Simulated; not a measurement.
Level of theory: DFT PBE, scalar-relativistic, plane waves, PAW. All cells share a 420 eV cutoff and Γ-centred k meshes spaced about 0.3 Å⁻¹ or finer (0.25 for metals, 2π included). No spin polarisation.

A search over trial structures of LaBe2 gave this relaxed cell.

```
La Be
1.0
     4.13200    0.00000    0.00000
    -2.06600    3.57842    0.00000
     0.00000    0.00000    8.24578
La Be
2 4
Direct
  0.00000 0.00000 0.72783
  0.33333 0.66667 0.12469
  0.50040 0.49960 0.45356
  0.50040 0.00081 0.45356
  0.99919 0.49960 0.45356
  0.00000 0.00000 0.37022
```

Task: Is this structure dynamically stable?

Result: As far as tested, yes. The phonons on a 2×2×1 q mesh of the computed 6-atom cell show no imaginary mode. (Phonon run: 12×12×6 k mesh, Gaussian smearing of 0.01 eV.) After random moves of the atoms it relaxes back. The optical modes at Γ run from 46 to 839 cm⁻¹. Around La on its first site lie 7 Be at 2.95–3.06 Å and 9 La at 4.05–4.13 Å; around La on its second site lie 6 Be at 2.96–3.13 Å and 9 La at 4.05–4.13 Å; Be on a site of symmetry m has 6 Be at 2.06–2.18 Å and 3 La at 2.96–3.06 Å; around Be on a site of symmetry 3m lie 6 Be at 2.18 Å, 1 La at 2.95 Å and 3 La at 3.13 Å. The phonon run warned that its eigensolver hadn't fully converged.

Phonons of metals hang on the k mesh and the smearing.

Wall-clock times, where recorded: PBE cell relaxation (6 atoms), 3.2 min on one thread; PBE phonon run, 15 min on 3 threads. They ran on Intel Xeon at 2.7 GHz. The times give a sense of scale, and aren't a controlled comparison. The hosts were shared, so the times are rough. The program was a development build.
